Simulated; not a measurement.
YbS, DFT, PBE, PAW with the program's default frozen-core files, scalar-relativistic, run on 1 thread of Arm Neoverse V1 on a shared host.

The cell was built from the rocksalt type and relaxed in the same program; it needn't be a known or the stable phase. The listed cell was then made from it by scaling, straining or moving an atom.

Command: `dft run input.yaml --threads 1 --pin off --max-ram 2048MiB --backend cpu --events-out ev --progress --plain --runs-dir out`

```yaml
crystal:
  lattice:
    - [0.0, 2.7430474107, 2.7430474107]
    - [2.7430474107, 0.0, 2.7430474107]
    - [2.7430474107, 2.7430474107, 0.0]
  atoms:
    - { symbol: Yb, position: [0.0, 0.0, 0.0] }
    - { symbol: S, position: [0.5, 0.5, 0.5] }
kpoints:
  mp_grid: { grid: [13, 13, 13] }
scf:
  occupations: { method: fermi_dirac, width: 0.08 }
hamiltonian:
  xc: pbe
  pseudopotentials: { kind: paw }
output:
  forces: true
  stress: true
  eigenvalues: true
  efg: { contact_densities: true }
  write_density: true
  write_potential: true
  elf: true
  volumetric_format: npy
```

How large is the problem that the program sets up?

84 irreducible k-points, 869 plane waves at Γ, 19 bands.

Estimate the wall time and the peak memory.

8.9 s of wall time for 10 SCF iterations, with a peak of 0.41 GiB. Times on shared machines scatter by tens of per cent.

And the same cell and mesh by full-potential LAPW, asked for forces, stress, eigenvalues, on the same hardware?

37 s, peak memory 0.48 GiB.

And the same cell and mesh by crystal-made all-electron datasets, asked for forces, stress, eigenvalues, efg, on the same hardware?

24 s, peak memory 0.57 GiB.
